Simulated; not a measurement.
Method: DFT PBE, scalar-relativistic, plane waves, PAW. All cells share a 420 eV cutoff and Γ-centred k meshes spaced at most about 0.3 Å⁻¹ (about 0.25 or finer for metals, 2π included). No spin polarisation.

These are static total energies at zero pressure.

Question: Which of these relaxed structures of TaH is the lowest in energy?
1.

```
CELL_PARAMETERS angstrom
2.95170 0.00000 0.00000
-1.47585 2.55624 0.00000
0.00000 0.00000 5.35499
ATOMIC_POSITIONS crystal
Ta 0.33333 0.66667 0.25000
Ta 0.66667 0.33333 0.75000
H 0.00000 0.00000 0.50000
H 0.00000 0.00000 0.00000
```

2.

```
CELL_PARAMETERS angstrom
2.85902 0.00000 0.00000
0.00000 2.85902 0.00000
0.00000 0.00000 2.81832
ATOMIC_POSITIONS crystal
Ta 0.00000 0.00000 0.00000
H 0.50000 0.50000 0.00000
```

3.

```
CELL_PARAMETERS angstrom
0.00000 2.20888 2.20888
2.20888 0.00000 2.20888
2.20888 2.20888 0.00000
ATOMIC_POSITIONS crystal
Ta 0.75000 0.75000 0.75000
H 0.50000 0.50000 0.50000
```

Answer: 1. The next of these, cell 3, lies 31 meV/atom higher. Forms: cell 1 anti-nickel arsenide type, P6_3/mmc; cell 3 zinc blende type, F-43m; cell 2 P4/mmm. Counting H atoms around Ta (those within 1.25 times the shortest such distance or 1.15 times the sum of covalent radii, 1.27 where that leaves under three): cell 1 has Ta 6; cell 3 has Ta 4; cell 2 has Ta 4. All come from invented guesses. The lowest form computed isn't among them: it has space group Cccm (No. 66), 10.3 Å³/atom and lies 100 meV/atom below the best shown.

These runs have no spin–orbit coupling, which can matter for Ta. With hydrogen, zero-point motion can shift such differences by 10 meV/atom or more. Cells relaxed within their symmetry can be saddle points. Some candidate types were left out of the draw beforehand, so a known form may be missing.
